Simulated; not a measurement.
An input:

```yaml
crystal:
  lattice:
    - [12.0, 0.0, 0.0]
    - [0.0, 12.3, 0.0]
    - [0.0, 0.0, 12.6]
  atoms:
    - { symbol: I, position: [0.5, 0.5, 0.3936507937] }
    - { symbol: I, position: [0.5, 0.5, 0.6063492063] }
hamiltonian:
  xc: rpbe
  pseudopotentials:
    kind: paw
    paw:
      I: "pseudopotentials/I.paw"
basis:
  ecutwfc: 420
  fft_grid_basis: typed
kpoints:
  mp_grid: { grid: [1, 1, 1], shift: [0, 0, 0] }
magnetization:
  spin_polarized: false
scf:
  occupations: { method: fermi_dirac, width: 0.01 }
relax:
  max_steps: 60
  f_tol: 0.01
output:
  write_density: true
  write_potential: true
  elf: true
  volumetric_format: npy
```

Output

```
Engine: dft, aarch64-unknown-linux-gnu
Pseudopotentials: kind: paw
Pseudopotential: I, paw, valence charge 17, recommended cutoff 420 eV (normal) 
Functional definition: RPBE
  parameter kappa = 0.804
  parameter beta = 0.06672455060314922
  exchange = rpbe_x(kappa = kappa, mu = beta*pi^2/3)
  correlation = pbe_c(beta = beta)
Crystal: 2 atoms, lattice volume = 1859.760 Å³
Basis set: ecut = 420 eV, 36331 PW (Γ), exchange–correlation on 162×180×180 points (8 copies of the dense FFT grid, shifted against one another)
Bands: 21, of which v1, the nominal top of the filled ones, is band 17 counted from 1 (16 counted from 0)
Symmetry: 8 space group operations
Space group: Pmmm (ITA 47), of the structure as read, at distance tolerance 1.2e-4 Å
k-points: 1
Non-local potential: I, projectors of the file, l = 0: 2, l = 1: 2, l = 2: 2, l = 3: 2
PAW form: soft (Blöchl's): semilocal exchange-correlation on the pseudo side does not see the compensation charge
PAW frozen core: I, regenerated for the run's functional, and the local potential with it (the file was generated under x = pbe(κ = 0.804, μ = 0.2195149727645171), c = pbe(β = 0.06672455060314922))
PAW one-centre angular grid: I, 590 points (default); XC on 64 Gauss nodes
Initial density: superposition of atomic densities (neutral atoms: chi_scale 0, normalization atom), corrected by the library's trained network
Initial wavefunctions: pseudopotential atomic-orbital guess
Functional: x = rpbe, c = pbe(β = 0.06672455060314922)
SCF iter   1: F=—  HF=-15044.018824 eV  |F-HF|=—  |Δ(HF+E_count)|=         —  Δρ=4.48e-4  dr2=4.00e-3  ethr=1.77e-3  ⟨swp⟩=9.0  Hψ=129  notcnv=0
SCF iter   2: F=—  HF=-15044.022062 eV  |F-HF|=—  |Δ(HF+E_count)|=   3.24e-3  Δρ=2.54e-4  dr2=2.03e-3  ethr=1.18e-5  ⟨swp⟩=7.0  Hψ=66  notcnv=0
SCF iter   3: F=—  HF=-15044.021737 eV  |F-HF|=—  |Δ(HF+E_count)|=   3.25e-4  Δρ=1.35e-4  dr2=2.22e-4  ethr=5.98e-6  ⟨swp⟩=4.0  Hψ=48  notcnv=0
SCF iter   4: F=—  HF=-15044.022104 eV  |F-HF|=—  |Δ(HF+E_count)|=   3.67e-4  Δρ=4.23e-5  dr2=2.61e-5  ethr=6.53e-7  ⟨swp⟩=6.0  Hψ=50  notcnv=0
SCF iter   5: F=—  HF=-15044.022121 eV  |F-HF|=—  |Δ(HF+E_count)|=   1.72e-5  Δρ=1.88e-5  dr2=1.39e-5  ethr=7.67e-8  ⟨swp⟩=5.0  Hψ=47  notcnv=0
SCF iter   6: F=-15044.022116 eV  HF=-15044.022117 eV  |F-HF|=1.22e-6  |Δ(HF+E_count)|=   3.85e-6  Δρ=6.79e-6  dr2=1.63e-6  ethr=7.35e-9  ⟨swp⟩=9.0  Hψ=157  notcnv=0
SCF 1 converged in 6 iterations: F = -15044.022116 eV  dr2 = 1.63e-6
relax step   1: F+E_penalty+E_count = -15044.02211581 eV  Δ(F+E_penalty+E_count) = +0.000e0 eV  max|allowed force component| = 1.932e-1 eV/Å  Δτ_max = 0.0000 Å  (6 SCF iters, dr2 threshold 2.50e-6 eV, accepted)
...
NSCF: frozen V_eff on 1 k-points
the band table was solved once a step of the walk had ended and its energy, with any forces and stress, was formed, with the checks that follow a solve (199 applications of the Hamiltonian). They found nothing against the state; the energy, forces and stress were not computed again (output.eigenvalues in the input reference)
WARN: The output density's exchange-correlation potential varies sharply where the density is thin. Do not read a vacuum level from v_tot or v_xc, or from such a field of the output density. On a cell that repeats whose density bears no net charge and no dipole along the vacuum's axis use v_es (v_loc + v_h of the components); under efield.dipole_correction with no amplitude use v_es + v_field, which holds any external_charges[].barrier, or the levels of the report's work_function block, which leave it out; under a non-zero efield.amplitude the vacuum is tilted and has no level; on a cell that repeats and bears such a dipole with no correction it is tilted too, and efield.dipole_correction with no amplitude gives each side of its ramp a level where efield: is served; in a cell that repeats whose density bears a net charge (total_charge, or a fill off its count) it is curved and has none; of a slab under crystal.periodic whose density bears no net charge use v_es, which has a level on each side, short of where the two are joined; of another it falls or rises all the way out and has none; of a slab beside external_charges read slab_vacuum_level instead, which it has where they leave it neutral. The grid or the basis barely resolves most such structure, and the values can differ between equally converged runs; as a rule a tighter scf.convergence.dr2_threshold does not remove it. Where the density itself ripples (under the LDA too) a higher basis.ecutwfc lessens it. The files hold the spikes' plane waves up to the density's cutoff. Files: v_tot_of_output_density and the like, and their columns of v_z.tsv (output.write_potential); v_xc_of_output_density and the like, and their columns of v_comp_z.tsv (output.write_potential_components). Measured: with its Gaussian average of σ = 0.25 Å subtracted twice, the exchange-correlation potential is over 0.1 eV at 42 of the grid points where the equally averaged density (valence and model cores) is under 1e-3 e/Å³, and 0.380 eV at the most among them, at an averaged density of 1.2e-6 e/Å³. The input density's (outcome.potential() and, of a run that writes arrays, v_tot and v_xc) is over 0.1 eV, so measured, at 14 points of its own thin density, 0.509 eV at the most. See output.write_potential in the manual, Limitations
SCF converged after 2 iterations
Free energy (F): -15044.023849 eV
Harris-Foulkes:  -15044.023849 eV  (|F-HF|=6.47e-8)
Internal energy: -15044.023849 eV  (E = F + TS)
E sigma→0 (E₀):  -15044.023849 eV
Fermi energy:    -4.874168 eV
--- Per-component energies (eV) ---
  E_band       = -1136.273592
  E_kinetic    = 374.971922
  E_local      = -9729.438530  (includes V_loc(G=0)·N_el)
  E_nonlocal   = -184.458043
  E_hartree    = 4742.891340
  E_xc         = -254.859193
  E_vxc        = -254.300298  (∫ρ·V_xc dr)
  E_paw        = -9648.765371  (= ΣΔE_a)
  E_vpaw       = -828.832150  (= ΣTr[D̂ρ^β])
  E_aug_tail   = -0.000052  (compensation charges beyond the density's cutoff)
  E_ewald      = -344.243414
  E_core_change = -0.122508  (= ΣΔE_core)
  E_smearing   = -0.000000  (= −TS)
  E_closure    = -0.000000  (closes the sum)
  Σ components = -15044.023849   (vs F -15044.023849, Δ=0.00e0)
--- Forces (eV/Å), atoms counted from 1 ---
  atom   1  I      0.00000000     0.00000000     0.00369755
  atom   2  I      0.00000000    -0.00000000    -0.00369755
  max |Σ_I F_I| component: 4.34e-19 eV/Å
--- Band table (eV) ---
  k-point 0: bands = ["-50.1668", "-50.0594", "-49.9936", "-49.9936", "-49.9641", "-49.9641", "-49.5981", "-49.5981", "-49.5955", "-49.5955", "-18.2414", "-16.1493", "-9.0512", "-7.3083", "-7.3083", "-5.7747", "-5.7747", "-3.9806", "-0.3064", "0.6434", "0.7268"]
--- Relaxed structure (4 steps of the walk, 4 accepted, 0 SCFs on fresh bases) ---
  F+E_penalty+E_count = -15044.02384872 eV   max|allowed force component| = 3.698e-3 eV/Å
  atoms:
    - { symbol: I, position: [0.5, 0.49999999999999994, 0.39291437090680936] }
    - { symbol: I, position: [0.5, 0.49999999999999994, 0.6070856290931907] }
```

The RPBE relaxation behind this (2 atoms in its input) took 13 s of wall time on 2 threads (processor not recorded). The program was a development build.
